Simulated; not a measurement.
input.yaml

```yaml
crystal:
  lattice:
    - [-2.4185932053, 2.4185932053, 1.3205518901]
    - [2.4185932053, -2.4185932053, 1.3205518901]
    - [2.4185932053, 2.4185932053, -1.3205518901]
  atoms:
    - { symbol: Pd, position: [0.0, 0.0, 0.0], spin: 0.5 }
    - { symbol: Pd, position: [0.75, 0.25, 0.5], spin: 0.5 }
hamiltonian:
  xc: pbe
  pseudopotentials:
    kind: paw
    paw:
      Pd: "pseudopotentials/Pd.paw"
basis:
  ecutwfc: 420
  fft_grid_basis: typed
kpoints:
  mp_grid: { grid: [13, 13, 9], shift: [0, 0, 0] }
magnetization:
  spin_polarized: true
scf:
  occupations: { method: fermi_dirac, width: 0.05 }
relax:
  max_steps: 60
  f_tol: 0.01
  cell: {}
```

and its output:

```
Warning: crystal.symmetry: narrowed to the stabiliser of the k-point mesh — unitary ops 16 → 4; excluded 12 operations that carry a point of the 13×13×9 mesh (shift [0, 0, 0]) off the mesh (the run samples exactly the mesh kpoints.mp_grid names, as under crystal.symmetry.detect: false, and its converged state has the mesh's symmetry, not the crystal's; ε∞, the Born charges and the force constants of a linear response (`dielectric:` by the response, `phonons.method: dfpt`) are averaged over those of the crystal's operations that the state keeps within a tolerance, where `mesh_tensors`, `unaveraged_element` or `gamma_mean_max_change_ev_ang2` stands beside them; a row that `dielectric.field_direction` solves alone is averaged likewise, with nothing beside; a Γ-centred mesh of equal divisions is mapped onto itself by every operation and keeps the whole group, as does a half-shifted one under kpoints.further_shifts: images)
Engine: dft, x86_64-unknown-linux-gnu
Pseudopotentials: kind: paw
Pseudopotential: Pd, paw, valence charge 18, recommended cutoff 420 eV (normal) 
Functional definition: PBE
  parameter kappa = 0.804
  parameter beta = 0.06672455060314922
  exchange = pbe_x(kappa = kappa, mu = beta*pi^2/3)
  correlation = pbe_c(beta = beta)
Crystal: 2 atoms, lattice volume = 30.899 Å³
Basis set: ecut = 420 eV, 601 PW (Γ), exchange–correlation on 50×50×50 points (8 copies of the dense FFT grid, shifted against one another)
Bands: 23, of which v1, the nominal top of the filled ones, is band 18 counted from 1 (17 counted from 0)
Symmetry: 4 space group operations
k-points: 413 of 1521
Non-local potential: Pd, projectors of the file, l = 0: 2, l = 1: 2, l = 2: 2, l = 3: 1
PAW form: soft (Blöchl's): semilocal exchange-correlation on the pseudo side does not see the compensation charge
PAW one-centre angular grid: Pd, 590 points (default); XC on 64 Gauss nodes
Initial density: superposition of atomic densities (chi_scale 0.1, normalization cell)
Starting moments: Σ|m| = 1 μB on 2 of 2 sites
Initial wavefunctions: pseudopotential atomic-orbital guess
Functional: x = pbe(κ = 0.804, μ = 0.2195149727645171), c = pbe(β = 0.06672455060314922)
SCF iter   1: F=—  HF=-13946.580961 eV  |F-HF|=—  |Δ(HF+E_count)|=         —  Δρ=9.11e-2 (↑9.11e-2 ↓5.88e-2)  dr2=6.68e0  dr2_m=1.27e-1  M=0.406 μB ∫|m|=0.410 μB  β_m=0.30  ethr=3.10e-3  ⟨swp⟩=5.3  Hψ=78526  notcnv=0
spin=Collinear: Kerker preconditioning applied to the charge; magnetization (m = ρ↑ − ρ↓) channel mixes plain (no charge-response kernel on spin).
SCF iter   2: F=—  HF=-13945.431116 eV  |F-HF|=—  |Δ(HF+E_count)|=    1.15e0  Δρ=5.64e-2 (↑5.64e-2 ↓3.36e-2)  dr2=2.27e0  dr2_m=8.53e-2  M=0.322 μB ∫|m|=0.335 μB  β_m=0.30  ethr=3.10e-3  ⟨swp⟩=2.5  Hψ=37979  notcnv=0  defer=192
SCF iter   3: F=—  HF=-13944.866443 eV  |F-HF|=—  |Δ(HF+E_count)|=   5.65e-1  Δρ=2.27e-2 (↑1.78e-2 ↓2.27e-2)  dr2=1.14e-1  dr2_m=5.92e-2  M=0.249 μB ∫|m|=0.268 μB  β_m=0.30  ethr=3.10e-3  ⟨swp⟩=2.1  Hψ=31242  notcnv=0  defer=192
SCF iter   4: F=—  HF=-13944.868951 eV  |F-HF|=—  |Δ(HF+E_count)|=   2.51e-3  Δρ=1.21e-2 (↑1.21e-2 ↓1.18e-2)  dr2=4.45e-3  dr2_m=3.87e-2  M=0.206 μB ∫|m|=0.225 μB  β_m=0.30  ethr=3.16e-4  ⟨swp⟩=2.0  Hψ=42681  notcnv=0  defer=261
SCF iter   5: F=—  HF=-13944.875044 eV  |F-HF|=—  |Δ(HF+E_count)|=   6.09e-3  Δρ=9.81e-3 (↑9.68e-3 ↓9.81e-3)  dr2=2.15e-3  dr2_m=2.55e-2  M=0.172 μB ∫|m|=0.190 μB  β_m=0.30  ethr=1.24e-5  ⟨swp⟩=1.0  Hψ=18755  notcnv=0  defer=261
SCF iter   6: F=—  HF=-13944.879168 eV  |F-HF|=—  |Δ(HF+E_count)|=   4.12e-3  Δρ=7.82e-3 (↑7.82e-3 ↓7.68e-3)  dr2=5.16e-5  dr2_m=1.70e-2  M=0.144 μB ∫|m|=0.160 μB  β_m=0.30  ethr=5.99e-6  ⟨swp⟩=2.6  Hψ=32156  notcnv=0  defer=261
SCF iter   7: F=—  HF=-13944.881433 eV  |F-HF|=—  |Δ(HF+E_count)|=   2.27e-3  Δρ=6.41e-3 (↑6.41e-3 ↓6.29e-3)  dr2=2.79e-5  dr2_m=1.14e-2  M=0.120 μB ∫|m|=0.135 μB  β_m=0.30  ethr=1.43e-7  ⟨swp⟩=2.0  Hψ=27035  notcnv=0  defer=261
...
SCF iter   3: F=—  HF=-13945.581954 eV  |F-HF|=—  |Δ(HF+E_count)|=  5.58e-10  Δρ=3.98e-7 (↑3.98e-7 ↓2.95e-7)  dr2=3.58e-11  dr2_m=7.49e-12  M=-0.000 μB ∫|m|=0.000 μB  β_m=0.77  ethr=1.41e-12  ⟨swp⟩=2.9  Hψ=36961  notcnv=0
SCF iter   4: F=—  HF=-13945.581954 eV  |F-HF|=—  |Δ(HF+E_count)|=  4.18e-11  Δρ=2.80e-7 (↑8.06e-8 ↓2.80e-7)  dr2=2.03e-11  dr2_m=6.30e-12  M=-0.000 μB ∫|m|=0.000 μB  β_m=0.70  ethr=1.00e-12  ⟨swp⟩=5.0  Hψ=73555  notcnv=0
SCF iter   5: F=-13945.581954 eV  HF=-13945.581954 eV  |F-HF|=5.46e-12  |Δ(HF+E_count)|=    0.00e0  Δρ=1.84e-7 (↑1.10e-7 ↓1.84e-7)  dr2=2.10e-12  dr2_m=5.86e-12  M=-0.000 μB ∫|m|=0.000 μB  ethr=1.00e-12  ⟨swp⟩=4.0  Hψ=60934  notcnv=0
the starting moments were not kept: the SCF closed with an absolute magnetisation of 5.7e-5 μB, where they sum to 1 μB in size (2 sites). That is at most 0.1 of that sum.
SCF 27 converged in 5 iterations: F = -13945.581954 eV  dr2 = 2.10e-12
relax step  27: F+E_penalty+E_count = -13945.58195415 eV  Δ(F+E_penalty+E_count) = -1.052e-5 eV  max|allowed force component| = 1.738e-4 eV/Å  Δτ_max = 0.0000 Å  P = +0.017 GPa  Ω = 31.120 Å³  stress off target by 3.29e-2 GPa  SCF on the basis re-selected at this cell (its energy is not comparable with the rows above)  (5 SCF iters)
basis re-selected at this cell: Δ(F+E_penalty+E_count) = -1.052e-5 eV, ΔP = -0.002 GPa vs the last step (what re-selecting the basis moved, of the pressure what is left beyond the Pulay correction that the steps carried, after the strain that the cell walked since its last selection, with what the two solves' SCF thresholds leave and, on support functions, any second-order correction that the steps lacked; it is no measure of the basis error at this ecutwfc). This SCF's stress stands 3.29e-2 GPa from its target on what of the cell is left free (relax.cell.stress_tol is 5.00e-2 GPa) and its largest allowed force component is 1.74e-4 eV/Å (relax.f_tol is 1.00e-2 eV/Å): within both
SCF converged after 5 iterations
Magnetization: -0.0001 μB (18.0000 up, 18.0000 down)
Absolute magnetization: 0.0001 μB (∫|ρ↑−ρ↓|, with the PAW one-centre terms)
Spin contamination: 0.0000 ħ² per cell (⟨S²⟩ above its minimum at these occupations)
Per-site moments (μB) at R_I (Å): [(-2.7472752964416546e-5, 1.1203776521552493), (-2.7472752964389793e-5, 1.1203776521552493)]
Free energy (F): -13945.581954 eV
Harris-Foulkes:  -13945.581954 eV  (|F-HF|=5.46e-12)
Internal energy: -13945.547607 eV  (E = F + TS)
E sigma→0 (E₀):  -13945.564781 eV
Entropy (-TS):   -0.034347 eV (-17.174 meV/atom)
Fermi energy:    18.437707 eV
--- Per-component energies (eV) ---
  E_band       = -316.079039
  E_kinetic    = 1026.367358
  E_local      = -3662.590773  (includes V_loc(G=0)·N_el)
  E_nonlocal   = 434.585853
  E_hartree    = 1483.499415
  E_xc         = -336.792682
  E_vxc        = -422.481265  (∫ρ·V_xc dr)
  E_paw        = -7500.546821  (= ΣΔE_a)
  E_vpaw       = -658.959594  (= ΣTr[D̂ρ^β])
  E_aug_tail   = 0.000446  (compensation charges beyond the density's cutoff)
  E_ewald      = -5390.070403
  E_smearing   = -0.034347  (= −TS)
  E_closure    = 0.000000  (closes the sum)
  Σ components = -13945.581954   (vs F -13945.581954, Δ=0.00e0)
--- Forces (eV/Å), atoms counted from 1 ---
  atom   1  Pd    -0.00017381     0.00017381     0.00000000
  atom   2  Pd     0.00017381    -0.00017381    -0.00000000
  max |Σ_I F_I| component: 0.00e0 eV/Å
--- Stress (GPa, compression-positive) ---
        0.010409      -0.017311       0.005153
       -0.017311       0.010409       0.005153
        0.005153       0.005153       0.031558
  P = ⅓ Tr σ = 0.0175 GPa (0.175 kbar)
--- Relaxed structure (24 steps of the walk, 23 accepted, 3 SCFs on fresh bases) ---
  F+E_penalty+E_count = -13945.58195415 eV   max|allowed force component| = 1.738e-4 eV/Å   (the final SCF, on the basis selected at the relaxed cell)
  cell:  # Å, volume = 31.1201 Å³
    - [-3.3521879422839396, 3.348124987631615, 1.3580304788811053]
    - [3.348124987631615, -3.3521879422839396, 1.3580304788811053]
    - [1.7120810560984763, 1.7120810560984763, -1.3654717877681113]
  atoms:
    - { symbol: Pd, position: [-8.11801388261737e-5, 8.118013882617333e-5, -3.7946687031087204e-19] }
    - { symbol: Pd, position: [0.7500811801388262, 0.2499188198611739, 0.4999999999999999] }
```

Command:

```sh
dft run input.yaml --threads 1 --pin off --max-ram 3584MiB --backend cpu --events-out ev --progress --plain --runs-dir out
```

On 1 thread of Intel(R) Xeon(R) Platinum 8259CL CPU @ 2.50GHz (Skylake/Cascade Lake) (shared host) this took about 1200 s of wall time and 1200 s of CPU time.
